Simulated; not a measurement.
# Ca started on a Sn site and Ca started on a Sn site, 9.96 Å apart on the ideal sites in cubic perovskite CsSnBr3, 40 atoms, charge 0

All numbers come from an electronic-structure code (PAW, plane waves, no spin–orbit coupling) at the single k point (¼, ¼, ¼) without its symmetry partners. The atoms were relaxed with PBEsol in a fixed cell; other functionals are single points on those atoms unless said otherwise. The valence top and gap of the host come from its small cell on a dense mesh, with the band extrema sought between the mesh points, lined up by the mean potential, PBEsol gap 0.17 eV, HSE06 gap 0.65 eV.

Cell: a = 11.500 Å, b = 11.500 Å, c = 11.500 Å, α = 90.00°, β = 90.00°, γ = 90.00°.

Nearest atoms after relaxation, from the placed atom (for vacancies from the middle of the vacant sites): Br at 2.83 Å, Br at 2.83 Å, Br at 2.84 Å, Br at 2.84 Å, Br at 2.84 Å, Br at 2.84 Å.

Chemical potentials μ are those of reference phases of the elements at zero temperature by the same functional (the usual solids, diamond for C, grey Sn, and the molecules H2, N2, O2, F2, Cl2, Br2 and S8).

```csv
functional,E(defect) − E(host) − Σ nμ + q·E_VBM (eV),monopole (eV),alignment (eV),formation energy at E_F = VBM (eV),moment (μB),"wall time, shared host"
PBEsol,-6.93,0.00,0.00,-6.93,0 (no spin),28 s on 7 threads of Neoverse-V2 (relaxation)
HSE06,-7.87,0.00,0.00,-7.87,0 (no spin),4.2 min on 7 threads of Neoverse-V2
```

All elements are taken at their own reference at once; growth conditions shift these energies, within the limits that competing phases set.

The ideal cubic host may itself distort, and that gain is in these energies.

One k point and a cell of this size can leave errors of several tenths of an eV in such numbers.
